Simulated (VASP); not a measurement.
# CaO: MP2 energy, by NBANDSHIGH

CaO, Fm-3m (no. 225), 2 atoms in the cell. HF, MP2; PAW potentials Ca_sv_GW, O_GW (PBE set).

| NBANDSHIGH | MP2 correlation energy (eV) | Exchange part of the second-order energy (eV) | Total energy in Hartree-Fock (eV) | Total energy in MP2 (eV) | Time (s) |
|---|---|---|---|---|---|
| 16 | -5.138 | 1.991 | -26.248 | -31.385 | 8.2 |
| 32 | -9.149 | 3.560 | -26.248 | -35.396 | 8.3 |
| 56 | -10.926 | 4.497 | -26.248 | -37.174 | 8.3 |
| 88 | -11.720 | 4.960 | -26.248 | -37.967 | 8.4 |
| 128 | -12.013 | 5.112 | -26.248 | -38.260 | 8.4 |
| 200 | -12.174 | 5.187 | -26.248 | -38.422 | 9.2 |

Limits: the cutoff lies under the usual one of these potentials, so the numbers hold a basis-set error; the plane-wave cutoff lies under the usual one for these potentials, so absolute numbers hold a basis-set error; the primitive cell is sampled at Gamma alone, so every total energy is off by electronvolts; only differences at like settings carry meaning.

## Input of the first row

INCAR.step1:
```
SYSTEM = CaO
ISMEAR = 0
SIGMA = 0.001
EDIFF = 1E-6
PREC = Accurate
LASPH = .True.
LREAL = .False.
LCHARG = .False.
ISYM = -1
ENCUT = 400
GGA = PE
LWAVE = .True.
ALGO = Normal
```

INCAR.step2, as INCAR.step1 but for:
```
- EDIFF = 1E-6
- ALGO = Normal
+ EDIFF = 1E-7
+ LHFCALC = .True.
+ AEXX = 1.0
+ ALDAC = 0.0
+ AGGAC = 0.0
+ HFRCUT = -1
+ PRECFOCK = Fast
+ ALGO = All
```

INCAR.step3, as INCAR.step2 but for:
```
- EDIFF = 1E-7
- ALGO = All
+ EDIFF = 1E-8
+ ALGO = Exact
+ NELM = 1
+ NBANDS = 531
```

INCAR.step4, as INCAR.step3 but for:
```
- EDIFF = 1E-8
- ALGO = Exact
- NELM = 1
- NBANDS = 531
+ ALGO = MP2NO
+ LAPPROX = .True.
+ NBANDS = 536
```

INCAR.step5, as INCAR.step4 but for:
```
- ALGO = MP2NO
- LAPPROX = .True.
- NBANDS = 536
+ ALGO = Subrot
+ NELM = 1
+ NBANDS = 16
+ NBANDSHIGH = 16
```

INCAR.step6, as INCAR.step5 but for:
```
- HFRCUT = -1
- LWAVE = .True.
- ALGO = Subrot
- NELM = 1
+ LWAVE = .False.
+ ALGO = MP2
+ LMAXFOCKAE = 4
```

KPOINTS:
```
k-points
0
Gamma
  1 1 1
```

POSCAR:
```
CaO
1.0
    0.0000000000      2.4035556960      2.4035556960
    2.4035556960      0.0000000000      2.4035556960
    2.4035556960      2.4035556960      0.0000000000
Ca O
1 1
Direct
    0.0000000000      0.0000000000      0.0000000000
    0.5000000000      0.5000000000      0.5000000000
```

Commands (each step's output is kept before the next begins):
```
cat potpaw_PBE.64/Ca_sv_GW/POTCAR potpaw_PBE.64/O_GW/POTCAR > POTCAR
cp INCAR.step1 INCAR
mpirun -np 8 vasp_std > vasp.out
cp INCAR.step2 INCAR
mpirun -np 8 vasp_std > vasp.out
cp INCAR.step3 INCAR
mpirun -np 8 vasp_std > vasp.out
cp INCAR.step4 INCAR
mpirun -np 8 vasp_std > vasp.out
cp WAVECAR.FNO WAVECAR
cp INCAR.step5 INCAR
mpirun -np 8 vasp_std > vasp.out
cp INCAR.step6 INCAR
mpirun -np 8 vasp_std > vasp.out
```

Changes of the last row against the first:
```
(steps 5 and 6)
- NBANDS = 16
- NBANDSHIGH = 16
+ NBANDS = 200
+ NBANDSHIGH = 200
```

VASP 6.6.1 took 8.2 s on 8 cores (Intel Xeon 6975P-C (Granite Rapids)), a shared host.
